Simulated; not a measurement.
Input and output of a single-point calculation on ZrO2 in the rutile structure (r2SCAN+SOC). The cell was relaxed with r2SCAN and then strained (isotropic +2.0 % on every length), with the atoms relaxed again with r2SCAN; k points keep the names of the unstrained zone.

input.yaml:
```yaml
crystal:
  lattice:
    - [4.9651302505, 0.0, 0.0]
    - [0.0, 4.9651302505, 0.0]
    - [0.0, 0.0, 3.3223385765]
  atoms:
    - { symbol: Zr, position: [0.0, 0.0, 0.0] }
    - { symbol: Zr, position: [0.5, 0.5, 0.5] }
    - { symbol: O, position: [0.3072625033, 0.3072625033, 0.0] }
    - { symbol: O, position: [0.1927374967, 0.8072625033, 0.5] }
    - { symbol: O, position: [0.8072625033, 0.1927374967, 0.5] }
    - { symbol: O, position: [0.6927374967, 0.6927374967, 0.0] }
kpoints:
  mp_grid: { grid: [6, 6, 8] }
  band_path:
    path:
      - [0.0, 0.0, 0.0]
      - [0.0, 0.5, 0.0]
      - [0.5, 0.5, 0.0]
      - [0.0, 0.0, 0.5]
      - [0.0, 0.5, 0.5]
      - [0.5, 0.5, 0.5]
    npoints: 1
hamiltonian:
  xc: r2scan
scf:
  occupations: { method: fixed }
  n_extra_bands: 10
magnetization:
  noncollinear: true
  spin_orbit: true
output:
  forces: true
  stress: true
  eigenvalues: true
  write_density: true
  write_potential: true
  elf: true
  volumetric_format: npy
```

Wall time 39 s on 1 × NVIDIA H100 80GB HBM3 with 2 threads of AMD EPYC 7R13 Processor (Zen 3), on a shared host; peak host memory 1.5 GiB.

Question: Predict the output.

Answer: The log, with set-up remarks and timings taken out:
```
Pseudopotential: Zr, paw_fr, valence charge 12, recommended cutoff 500 eV (meta_gga)
Pseudopotential: O, paw_fr, valence charge 6, recommended cutoff 500 eV (meta_gga)
Functional definition: r2SCAN
  parameter k0 = 0.174
  parameter k1 = 0.065
  parameter a1 = 4.9479
  exchange = r2scan_x(k0 = k0, k1 = k1, a1 = a1)
  correlation = r2scan_c
Crystal: 6 atoms, lattice volume = 81.904 Å³
Basis set: ecut = 500 eV, 2065 PW (Γ)
Bands: 58, of which v1, the nominal top of the filled ones, is band 48 counted from 1 (47 counted from 0)
Symmetry: 16 space group operations + 16 with time reversal
Magnetic group: BNS 136.496 (UNI 1156)
k-points: 50 of 288
Magnetization: |M| = 0.0000 μB,  M = (+0.0000, +0.0000, +0.0000) μB
Free energy (F): -10665.745498 eV
Fermi energy:    7.902849 eV
--- Stress (GPa, compression-positive) ---
      -10.249985       0.000000       0.000000
        0.000000     -10.249985       0.000000
        0.000000       0.000000     -13.564169
  P = ⅓ Tr σ = -11.3547 GPa (-113.547 kbar)
```
The trailing digits, and the zero of the energies, depend on the potentials and thresholds.

Levels at the listed points, from bands.tsv (eV from the Fermi energy, bands near the gap, counted from 0):
```tsv
# k_distance	band_38	band_39	band_40	band_41	band_42	band_43	band_44	band_45	band_46	band_47	band_48	band_49	band_50	band_51	band_52	band_53	band_54	band_55
# fermi_ev = 7.902849
# [0, 0, 0] at k_distance = 0.000000
# [0, 0.5, 0] at k_distance = 0.632731
# [0.5, 0.5, 0] at k_distance = 1.265462
# [0, 0, 0.5] at k_distance = 2.567327
# [0, 0.5, 0.5] at k_distance = 3.200058
# [0.5, 0.5, 0.5] at k_distance = 3.832789
# levels_relative_to = fermi_ev
0.000	-1.515	-1.515	-0.780	-0.780	-0.543	-0.543	-0.514	-0.514	0.000	0.000	3.937	3.937	4.127	4.127	4.647	4.647	4.896	4.896
0.633	-2.515	-2.515	-1.374	-1.374	-1.374	-1.374	-0.610	-0.610	-0.610	-0.610	4.484	4.484	4.484	4.484	5.413	5.413	5.413	5.413
1.265	-1.573	-1.573	-1.108	-1.108	-1.108	-1.108	-0.813	-0.813	-0.813	-0.813	3.981	3.981	3.981	3.981	4.953	4.953	4.953	4.953
2.567	-1.948	-1.948	-1.852	-1.852	-1.852	-1.852	-0.879	-0.879	-0.879	-0.879	4.994	4.994	4.994	4.994	5.334	5.334	5.334	5.334
3.200	-1.633	-1.633	-1.556	-1.556	-1.548	-1.548	-0.877	-0.877	-0.866	-0.866	3.908	3.908	3.933	3.933	5.508	5.508	5.509	5.509
3.833	-1.929	-1.929	-0.984	-0.984	-0.984	-0.984	-0.512	-0.512	-0.512	-0.512	4.619	4.619	4.619	4.619	5.394	5.394	5.394	5.394
```
In order the rows are Γ, X, M, Z, R, A.

Planar averages along the third cell vector, from rho_z.tsv and v_z.tsv (valence density with its augmentation; electrostatic potential energy of an electron, of which only differences have a meaning):
```csv
z (Å),ρ (e/Å³),v_es (eV)
0.00,0.900,0.34
0.13,0.862,0.80
0.27,0.754,2.04
0.40,0.600,3.82
0.53,0.447,5.82
0.66,0.335,7.57
0.80,0.285,8.29
0.93,0.302,8.07
1.06,0.384,6.78
1.20,0.521,4.80
1.33,0.680,2.89
1.46,0.816,1.33
1.59,0.890,0.46
1.73,0.890,0.46
1.86,0.816,1.33
1.99,0.680,2.89
2.13,0.521,4.80
2.26,0.384,6.78
2.39,0.302,8.07
2.52,0.285,8.29
2.66,0.335,7.57
2.79,0.447,5.82
2.92,0.600,3.82
3.06,0.754,2.04
3.19,0.862,0.80
```

r2SCAN+SOC gives an indirect gap of 3.91 eV, from Γ to R; the least direct gap is 3.94 eV at Γ. At this geometry r2SCAN+SOC finds -11.35 GPa, compression counted positive: its own equilibrium volume is smaller.

Simulation only: non-magnetic, and no claim that this is the phase found in nature.
